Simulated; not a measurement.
# NbN: the cost of one run

Method: DFT LDA+U (U = 4 eV, J = 0.7 eV on Nb d), plane waves, PAW.

## 1. The structure to begin with

It takes space group P-6m2 (No. 187, hexagonal). The conventional cell has a = 2.940 Å, b = 2.940 Å, c = 2.790 Å, α = 90.00°, β = 90.00°, γ = 120.00°. Nb (site symmetry -6m2) has 6 N at 2.20 Å as nearest neighbours. N (site symmetry -6m2) is surrounded by 6 Nb at 2.20 Å.

Coordinates:

```xyz
4
Lattice="2.9400 0.0000 0.0000 -1.4700 2.5461 0.0000 0.0000 0.0000 5.5800" Properties=species:S:1:pos:R:3 pbc="T T T"
Nb    0.0000    0.0000    1.3950
N     1.4700    0.8487    0.0000
Nb    0.0000    0.0000    4.1850
N     1.4700    0.8487    2.7900
```

An earlier series on this cell reached its lowest free state from «total moment held at first, then free, 2.00 μB per cell», perhaps among other starts (it ended without moments).

## 2. Canted directions free, 120°

Input file input.yaml:

```yaml
crystal:
  lattice:
    - [2.93999649, 0.0, 0.0]
    - [-1.46999825, 2.54611165, 0.0]
    - [0.0, 0.0, 5.5799972]
  atoms:
    - { symbol: Nb, position: [0.0, 0.0, 0.25], spin: 2.0, spin_axis: [0.0, 0.0, 1.0] }
    - { symbol: "N", position: [0.6666666667, 0.3333333333, 0.0] }
    - { symbol: Nb, position: [0.0, 0.0, 0.75], spin: 2.0, spin_axis: [0.866025, 0.0, -0.5] }
    - { symbol: "N", position: [0.6666666667, 0.3333333333, 0.5] }
basis:
  ecutwfc: 420
  ecutrho_ratio: 4
kpoints:
  mp_grid: { grid: [7, 7, 4] }
hamiltonian:
  xc: lda
  hubbard:
    sites:
      - { site: 0, l: d, u: 4.0, j: 0.7, starting_ns: [{ occupation_matrix: s0 }] }
      - { site: 2, l: d, u: 4.0, j: 0.7, starting_ns: [{ occupation_matrix: s2 }] }
    occupation_matrices:
      s0:
        spinor_matrix:
          - [[0.97, 0.0], [0.0, 0.0], [0.0, 0.0], [0.0, 0.0], [0.0, 0.0], [0.0, 0.0], [0.0, 0.0], [0.0, 0.0], [0.0, 0.0], [0.0, 0.0]]
          - [[0.0, 0.0], [0.02, 0.0], [0.0, 0.0], [0.0, 0.0], [0.0, 0.0], [0.0, 0.0], [0.0, 0.0], [0.0, 0.0], [0.0, 0.0], [0.0, 0.0]]
          - [[0.0, 0.0], [0.0, 0.0], [0.02, 0.0], [0.0, 0.0], [0.0, 0.0], [0.0, 0.0], [0.0, 0.0], [0.0, 0.0], [0.0, 0.0], [0.0, 0.0]]
          - [[0.0, 0.0], [0.0, 0.0], [0.0, 0.0], [0.02, 0.0], [0.0, 0.0], [0.0, 0.0], [0.0, 0.0], [0.0, 0.0], [0.0, 0.0], [0.0, 0.0]]
          - [[0.0, 0.0], [0.0, 0.0], [0.0, 0.0], [0.0, 0.0], [0.97, 0.0], [0.0, 0.0], [0.0, 0.0], [0.0, 0.0], [0.0, 0.0], [0.0, 0.0]]
          - [[0.0, 0.0], [0.0, 0.0], [0.0, 0.0], [0.0, 0.0], [0.0, 0.0], [0.02, 0.0], [0.0, 0.0], [0.0, 0.0], [0.0, 0.0], [0.0, 0.0]]
          - [[0.0, 0.0], [0.0, 0.0], [0.0, 0.0], [0.0, 0.0], [0.0, 0.0], [0.0, 0.0], [0.02, 0.0], [0.0, 0.0], [0.0, 0.0], [0.0, 0.0]]
          - [[0.0, 0.0], [0.0, 0.0], [0.0, 0.0], [0.0, 0.0], [0.0, 0.0], [0.0, 0.0], [0.0, 0.0], [0.02, 0.0], [0.0, 0.0], [0.0, 0.0]]
          - [[0.0, 0.0], [0.0, 0.0], [0.0, 0.0], [0.0, 0.0], [0.0, 0.0], [0.0, 0.0], [0.0, 0.0], [0.0, 0.0], [0.02, 0.0], [0.0, 0.0]]
          - [[0.0, 0.0], [0.0, 0.0], [0.0, 0.0], [0.0, 0.0], [0.0, 0.0], [0.0, 0.0], [0.0, 0.0], [0.0, 0.0], [0.0, 0.0], [0.02, 0.0]]
      s2:
        spinor_matrix:
          - [[0.2575, 0.0], [0.0, 0.0], [0.0, 0.0], [0.0, 0.0], [0.0, 0.0], [0.41136, 0.0], [0.0, 0.0], [0.0, 0.0], [0.0, 0.0], [0.0, 0.0]]
          - [[0.0, 0.0], [0.02, 0.0], [0.0, 0.0], [0.0, 0.0], [0.0, 0.0], [0.0, 0.0], [0.0, 0.0], [0.0, 0.0], [0.0, 0.0], [0.0, 0.0]]
          - [[0.0, 0.0], [0.0, 0.0], [0.02, 0.0], [0.0, 0.0], [0.0, 0.0], [0.0, 0.0], [0.0, 0.0], [0.0, 0.0], [0.0, 0.0], [0.0, 0.0]]
          - [[0.0, 0.0], [0.0, 0.0], [0.0, 0.0], [0.02, 0.0], [0.0, 0.0], [0.0, 0.0], [0.0, 0.0], [0.0, 0.0], [0.0, 0.0], [0.0, 0.0]]
          - [[0.0, 0.0], [0.0, 0.0], [0.0, 0.0], [0.0, 0.0], [0.2575, 0.0], [0.0, 0.0], [0.0, 0.0], [0.0, 0.0], [0.0, 0.0], [0.41136, 0.0]]
          - [[0.41136, 0.0], [0.0, 0.0], [0.0, 0.0], [0.0, 0.0], [0.0, 0.0], [0.7325, 0.0], [0.0, 0.0], [0.0, 0.0], [0.0, 0.0], [0.0, 0.0]]
          - [[0.0, 0.0], [0.0, 0.0], [0.0, 0.0], [0.0, 0.0], [0.0, 0.0], [0.0, 0.0], [0.02, 0.0], [0.0, 0.0], [0.0, 0.0], [0.0, 0.0]]
          - [[0.0, 0.0], [0.0, 0.0], [0.0, 0.0], [0.0, 0.0], [0.0, 0.0], [0.0, 0.0], [0.0, 0.0], [0.02, 0.0], [0.0, 0.0], [0.0, 0.0]]
          - [[0.0, 0.0], [0.0, 0.0], [0.0, 0.0], [0.0, 0.0], [0.0, 0.0], [0.0, 0.0], [0.0, 0.0], [0.0, 0.0], [0.02, 0.0], [0.0, 0.0]]
          - [[0.0, 0.0], [0.0, 0.0], [0.0, 0.0], [0.0, 0.0], [0.41136, 0.0], [0.0, 0.0], [0.0, 0.0], [0.0, 0.0], [0.0, 0.0], [0.7325, 0.0]]
    ns_hold: { iters: 8 }
scf:
  occupations: { method: gaussian, width: 0.05 }
  lower_state_search: "off"
  max_iter: 150
output:
  forces: true
  stress: true
  eigenvalues: true
  populations: true
  hubbard: { sites: [{ site: 0, l: d }, { site: 2, l: d }] }
  write_density: true
  write_potential: true
  elf: true
  volumetric_format: npy
magnetization:
  noncollinear: true
  spin_orbit: true
```

The typed matrices put 0.97 on the chosen orbitals and 0.02 on the others, and are held for 8 cycles. This run includes spin–orbit coupling.

Command:

```
dft run input.yaml --threads 2 --pin off --max-ram 3072MiB --backend cpu --events-out ev --progress --plain --runs-dir out
```

What time and memory should one allow on 2 threads of Arm Neoverse V1, shared host?

About 4.1 min, with a peak of 0.9 GiB.
